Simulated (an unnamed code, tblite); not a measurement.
Al3BP4: GFN1-xTB, run from Python

These are simulated results from tblite 0.8.0, not measurements. The cell was built from a prototype and was relaxed with r2SCAN in plane waves (unnamed code). It may be hypothetical. All runs are without spin polarisation.

The symmetry is P-43m (No. 215, cubic); conventional cell a = 5.256 Å, 18.15 Å³ an atom. Around B lie 4 P at 2.06 Å; around P lie 1 B at 2.06 Å and 3 Al at 2.35 Å; around Al lie 4 P at 2.35 Å.

tblite solves periodic systems at the zone centre alone, so the script builds a cluster of 2×2×2 conventional cells (64 atoms), which folds in a coarse mesh of k points.

The script, run.py:

```python
import json
from ase import Atoms
from ase.build import make_supercell
from ase.units import Bohr, GPa, Hartree
from tblite.interface import Calculator

atoms = Atoms(['B', 'P', 'Al', 'P', 'Al', 'P', 'Al', 'P'],
              cell=[[5.25553149, 0.0, 0.0], [0.0, 5.25553149, 0.0], [0.0, 0.0, 5.25553149]],
              scaled_positions=[[0.0, 0.0, 0.0], [0.226804348, 0.226804348, 0.226804348], [0.5, 0.5, 0.0], [0.773195652, 0.773195652, 0.226804348], [0.5, 0.0, 0.5], [0.773195652, 0.226804348, 0.773195652], [0.0, 0.5, 0.5], [0.226804348, 0.773195652, 0.773195652]],
              pbc=True)
cluster = make_supercell(atoms, [[2, 0, 0], [0, 2, 0], [0, 0, 2]])
calc = Calculator('GFN1-xTB', cluster.numbers, cluster.positions / Bohr, lattice=cluster.cell[:] / Bohr, periodic=cluster.pbc)
calc.set('temperature', 0.02 / Hartree)
calc.set('max-iter', 150)
res = calc.singlepoint()
levels = res.get('orbital-energies') * Hartree
nv = round(res.get('orbital-occupations').sum() / 2)
cells = len(cluster) // len(atoms)
out = {'energy_per_cell': res.get('energy') * Hartree / cells, 'homo': levels[nv - 1], 'lumo': levels[nv],
       'stress': (-res.get('virial') * Hartree / cluster.get_volume() / GPa).tolist(), 'charges': res.get('charges')[:len(atoms)].tolist(), 'electrons': 2 * nv / cells}
json.dump(out, open('results.json', 'w'))
for key, value in out.items():
    print(key, value)
```

Command: `python run.py`.

Output:

```
------------------------------------------------------------
  cycle        total energy    energy error   density error
------------------------------------------------------------
      1     -127.5881810994  -1.2771714E+02   4.9035237E-01
      2     -127.0170868814   5.7109422E-01   2.6882980E-01
      3     -125.2968535030   1.7202334E+00   3.2894770E-01
      4     -128.1515173085  -2.8546638E+00   3.0776369E-02
      5     -128.1701065388  -1.8589230E-02   4.2476621E-03
      6     -128.1698200800   2.8645888E-04   5.6124848E-03
      7     -128.1702267893  -4.0670934E-04   4.6216147E-04
      8     -128.1702341063  -7.3170029E-06   2.8571942E-04
      9     -128.1702371724  -3.0661097E-06   1.7274376E-05
     10     -128.1702371869  -1.4444169E-08   1.1018402E-05
------------------------------------------------------------

energy_per_cell -435.96122511579074
homo -9.325404345080281
lumo -9.05836138364407
stress [[3.929272146032657, 3.2609365503655055e-06, 3.2609364621402673e-06], [3.2609365507648714e-06, 3.929272146032114, 3.2609363959302637e-06], [3.2609364619245386e-06, 3.2609363971425842e-06, 3.9292721460324684]]
charges [0.08975721014764515, -0.12468504212679457, 0.13634030640083833, -0.1246864757864081, 0.13634030640082118, -0.12468647578643867, 0.1363403064008274, -0.12468647578646724]
electrons 32.0
```

The cycle table is in hartree for the whole cluster, and the lines after it are in eV (the energy for one cell). The printed stress is in GPa and positive in compression, and the pressure is its mean diagonal.

GFN1-xTB gives a gap of 0.27 eV. On the same cell, plane-wave PBE (unnamed code, 6×6×6 k points and the special points) gives a gap of 1.07 eV and r2SCAN a gap of 1.31 eV; on shared hosts these took about 8.8 and 20 core-seconds on the 8-atom cell. Semilocal gaps usually lie below measured ones. xTB was fitted to molecules, so gaps, charges and pressures of solids can be far off, and the gap also depends on the size of the cluster.

The same script was run on cells scaled at fixed shape and fractional coordinates:

```tsv
volume (Å³/atom)	energy (meV/atom)	pressure (GPa, positive in compression)	gap (eV)
15.97	160.0	21.63	1.19
17.06	50.2	11.28	0.74
18.15	0.0	3.93	0.27
19.23	-13.3	0.60	0.00
20.32	-3.0	-3.46	0.00
```

A Birch-Murnaghan fit puts the minimum at 19.21 Å³/atom, 5.9 % above the given cell, with a bulk modulus of 59.9 GPa at fixed shape.

xTB was fitted mostly to molecules, and a small cluster samples few k points, so gaps, pressures and kinks along a curve can be far from a solid's.
